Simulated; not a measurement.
Below is a relaxed structure of MgZn₃O₄. The cell was found from a structure generator's guess, not taken from experiment.

Computed with DFT PBE, scalar-relativistic, plane waves, PAW. Cutoff 420 eV, Γ-centred mesh, Gaussian smearing, no spin polarisation.

```cif
data_structure
_symmetry_space_group_name_H-M 'P 1'
_symmetry_Int_Tables_number 1
_cell_length_a 3.0511
_cell_length_b 3.0511
_cell_length_c 8.6177
_cell_angle_alpha 90.000
_cell_angle_beta 90.000
_cell_angle_gamma 90.000
_cell_volume 80.23
loop_
_atom_site_label
_atom_site_type_symbol
_atom_site_fract_x
_atom_site_fract_y
_atom_site_fract_z
_atom_site_occupancy
Mg1 Mg 0.00000 0.00000 0.00000 1
Zn1 Zn 0.50000 0.50000 0.24981 1
Zn2 Zn 0.00000 0.00000 0.50000 1
Zn3 Zn 0.50000 0.50000 0.75019 1
O1 O 0.00000 0.00000 0.24764 1
O2 O 0.50000 0.50000 0.50000 1
O3 O 0.00000 0.00000 0.75236 1
O4 O 0.50000 0.50000 0.00000 1
```

Formation energies are uncorrected and refer to the elements' standard structures at the same level (O₂ as a molecule).

Question: What space group does it have?

Answer: P4/mmm (No. 123), with Mg and Zn ordered on rock salt sites. Conventional cell: a = 3.051 Å, c = 8.618 Å. Mg is surrounded by 6 O at 2.13–2.16 Å; Zn on a site of symmetry 4mm has 6 O at 2.15–2.16 Å; around Zn on a site of symmetry 4/mmm lie 6 O at 2.16–2.17 Å; O on a site of symmetry 4mm has 1 Mg at 2.13 Å and 5 Zn at 2.16–2.17 Å; 2 more sites not described.

Question: How far does it lie from the elements in energy?

Answer: −1.627 eV/atom.

Question: Is it a metal?

Answer: No, the gap on the 10×10×4 mesh is 1.14 eV.

The last run used a 10×10×4 mesh (in the run's order of axes) for its 8-atom cell and Gaussian smearing of 0.02 eV. Kohn–Sham gaps at this level usually fall short of measured ones. A structure relaxed within its symmetry needn't be a true minimum. Another cell of MgZn3O4 relaxed alike, in P-43m, lies 91 meV/atom lower, so this cell isn't the stable form at this level.

Wall times with 8 atoms in the input, where recorded: PBE single point, 2.6 s; PBE cell relaxation (3 runs), 14 to 21 s each. They ran on one thread of Intel Xeon 6975P-C (Granite Rapids). Launch command: `dft run input.yaml --threads 1 --pin off --max-ram 2560MiB --backend cpu --events-out ev --progress --plain --runs-dir out`. Each time covers all that its run computed. The hosts were shared with other jobs. The program was a development build.
